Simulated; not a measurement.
This is a single-point calculation with a plane-wave code on Ga2PN, ordered on the zincblende lattice (R3m) with 8 atoms a cell; the level of theory is r2SCAN. The cell was relaxed beforehand with r2SCAN.

```yaml
crystal:
  lattice:
    - [1.7621514529, 1.0173786157, 11.5892675139]
    - [-1.7621514529, 1.0173786157, 11.5892675139]
    - [0.0, -2.0347572314, 11.5892675139]
  atoms:
    - { symbol: "N", position: [0.0054421014, 0.0054421014, 0.0054421014] }
    - { symbol: "N", position: [0.743794795, 0.743794795, 0.743794795] }
    - { symbol: P, position: [0.4939917719, 0.4939917719, 0.4939917719] }
    - { symbol: P, position: [0.2548084556, 0.2548084556, 0.2548084556] }
    - { symbol: Ga, position: [0.6879481955, 0.6879481955, 0.6879481955] }
    - { symbol: Ga, position: [0.4265949551, 0.4265949551, 0.4265949551] }
    - { symbol: Ga, position: [0.188102147, 0.188102147, 0.188102147] }
    - { symbol: Ga, position: [0.9493175785, 0.9493175785, 0.9493175785] }
kpoints:
  mp_grid: { grid: [8, 8, 8] }
  band_path:
    path:
      - [0.0, 0.0, 0.0]
      - [-0.5, -0.5, -0.5]
      - [-0.5, -0.1718042866, -0.8281957134]
      - [-0.1718042866, 0.1718042866, -0.5]
      - [0.0, 0.0, -0.5]
      - [0.0, 0.3359021433, -0.3359021433]
      - [-0.3359021433, 0.0, -0.6640978567]
      - [-0.5, 0.0, -0.5]
      - [-0.1, 0.0, -0.1]
    npoints: 1
hamiltonian:
  xc: r2scan
scf:
  occupations: { method: fermi_dirac, width: 0.02 }
  n_extra_bands: 6
output:
  forces: true
  stress: true
  eigenvalues: true
```

Some lines of the output have been replaced by numbered gaps.
```
Pseudopotential: N, paw, valence charge 5, recommended cutoff 500 eV (meta_gga)
Pseudopotential: P, paw, valence charge 5, recommended cutoff 500 eV (meta_gga)
Pseudopotential: Ga, paw, valence charge 13, recommended cutoff 500 eV (meta_gga)
Functional definition: r2SCAN
Crystal: 8 atoms, lattice volume = 124.662 Å³
Basis set: ecut = 500 eV, 3139 PW (Γ), FFT grids on a1−a3, a2−a3, a3
Bands: 42, of which v1, the nominal top of the filled ones, is band 36 counted from 1 (35 counted from 0)
Symmetry: 6 space group operations
Space group: R3m (ITA 160)
k-points: 65 of 512 (time reversal used)
SCF converged after 12 iterations
Free energy (F): -17451.494593 eV
Internal energy: -17451.493710 eV  (E = F + TS)
E sigma→0 (E₀):  -17451.494152 eV
Entropy (-TS):   -0.000882 eV (-0.110 meV/atom)
[1]
--- Forces (eV/Å), atoms counted from 1 ---
  atom   1  N       0.00000      0.00000      0.00012
  atom   2  N       0.00000      0.00000      0.00025
  atom   3  P       0.00000      0.00000      0.00003
  atom   4  P       0.00000      0.00000      0.00002
  atom   5  Ga      0.00000      0.00000     0.00000
  atom   6  Ga      0.00000      0.00000    -0.00009
  atom   7  Ga      0.00000      0.00000      0.00033
  atom   8  Ga      0.00000      0.00000    -0.00072
--- Stress (GPa, compression-positive) ---
[2]
--- Band table (eV; the first three rows and the last of 65) ---
[3]
```

The rows of the band table are 0: (0, 0, 0) = Γ, 1: (0, 0, 1/8), 2: (0, 0, 1/4), 64: (-1/2, -1/2, -1/2) = T.

Q: Fill in the blanks. They hold the stress, the Fermi energy and the band table.

A:
```
[1]
Fermi energy:    9.203312 eV
[2]
       -0.007981       0.000000       0.000000
        0.000000      -0.007981       0.000000
        0.000000       0.000000      -0.006537
  P = ⅓ Tr σ = -0.0075 GPa (-0.075 kbar)
[3]
  k-point 0: bands = […, 6.5040, 7.4621, 8.3276, 8.6293, 8.6293, 9.2073, 9.2073, 9.9702, 12.9461, 13.1477, …]
  k-point 1: bands = […, 6.3695, 7.2460, 7.3234, 7.8950, 8.2234, 8.8590, 9.3155, 10.6478, 12.8423, 13.2811, …]
  k-point 2: bands = […, 5.2383, 6.0283, 6.0804, 7.0864, 7.4997, 8.1784, 10.4448, 11.2564, 11.9605, 12.8237, …]
  k-point 64: bands = […, 6.5019, 6.5019, 8.6453, 8.6453, 9.1884, 9.1884, 9.2939, 9.6853, 12.6890, 13.1120, …]
```
The trailing digits, and the zero of the energies, depend on the potentials and thresholds.

Command: `dft run input.yaml --threads 4 --pin off --max-ram 6451MiB --backend cpu --events-out ev --progress --plain --runs-dir out`. Wall time 28 s on 4 threads of Arm Neoverse V2, with other jobs on the host, load about 1.4 per core; peak host memory 0.81 GiB.

(Calculated; spin-unpolarised; the phase may be known or hypothetical.)

Where bands overlap, v1 and c1 are numbered by the electron count and aren't everywhere filled or empty.
